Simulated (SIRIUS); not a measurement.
**ZrO in SIRIUS: the effect of functional**

ZrO:

```
Zr O
1.0
     1.82664   -2.91885    0.00000
     1.82664    2.91885    0.00000
     0.00000    0.00000    2.61994
Zr O
1 1
Direct
  0.00000 0.00000 0.00000
  0.50000 0.50000 0.00000
```

The cell was built by a generator and needn't be a form met in nature.

Alike in all runs:

```yaml
Program: SIRIUS 7.10.0
Task: single point
Potentials_or_basis: PseudoDojo 0.4.1 PBE standard (scalar relativistic)
Cutoff: 1152 eV
Density_cutoff: 4606 eV
k_mesh: 6 × 6 × 7
Occupations: fermi-dirac, width 0.05 eV
Spin: no spin polarisation
```

| functional | pressure (GPa) |
| --- | --- |
| LDA | 57.3 |
| PBE | 65.9 |
| PBEsol | 60.4 |
| RPBE | ? |
| revPBE | 67.9 |
| BLYP | 72.9 |
| PW91 | 65.8 |
| AM05 | 60.2 |
| PW86PBE | 71.8 |
| SG4 | 60.2 |
| HLE16 | 26.5 |

Q: What does the run with functional RPBE give?

A: Pressure 68.7 GPa.

Caveats: the pressure on the cell as given is tens of GPa (some runs); the potentials were made for another functional, which shifts forces and pressure (some runs); the potentials were made for a functional far from this one (some runs).

Timing: 11 timed runs behind this (inputs of 2 atoms) needed 51 to 58 s of wall time each (median 52 s), on one thread of Arm Neoverse V1. Of these: SG4 single point, 51 s; PW91 single point, 52 s; AM05 single point, 52 s; HLE16 single point, 58 s. Each time covers all that its run computed. The hosts were shared with other jobs.
